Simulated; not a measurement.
Theory: DFT PBE, scalar-relativistic, plane waves, PAW, and for the lanthanide a 4f-in-core norm-conserving potential. Settings: cutoff 690 eV, Γ-centred meshes spaced at most about 0.3 Å⁻¹, and about 0.25 Å⁻¹ or finer for metals (2π included), Gaussian smearing. No spin polarisation.

These are static total energies at zero pressure.

Compare these two cells of TbN, each relaxed at this level.

A.

```
Tb N
1.0
     0.00000    2.46805    2.46805
     2.46805    0.00000    2.46805
     2.46805    2.46805    0.00000
Tb N
1 1
Direct
  0.00000 0.00000 0.00000
  0.50000 0.50000 0.50000
```

B.

```
Tb N
1.0
     0.00000    2.64690    2.64690
     2.64690    0.00000    2.64690
     2.64690    2.64690    0.00000
Tb N
1 1
Direct
  0.00000 0.00000 0.00000
  0.75000 0.75000 0.75000
```

Task: Which form is favoured at zero pressure, and by what margin per atom?

Result: A is lower, by 207 meV/atom. A has the rock salt type, space group Fm-3m (No. 225), 15.0 Å³/atom and no gap on its mesh; B has the zinc blende type, space group F-43m (No. 216), 18.5 Å³/atom and a gap of 1.89 eV. Counting N atoms around Tb (those within 1.25 times the shortest such distance or 1.15 times the sum of covalent radii, 1.27 where that leaves under three), A has Tb 6 and B has Tb 4. The denser one is the lower, and pressure would at first widen the difference. Origin: A, reached from a Materials Project cell, among other starts; B, invented. Shaken at random and relaxed again, B came back.

Kohn–Sham gaps at this level usually fall short of measured ones. The zero gap of Fm-3m may come from the functional, which often closes small gaps. Cells without such a test can be saddle points.

The lanthanide is trivalent by construction, without f bands, f moments or other valences.
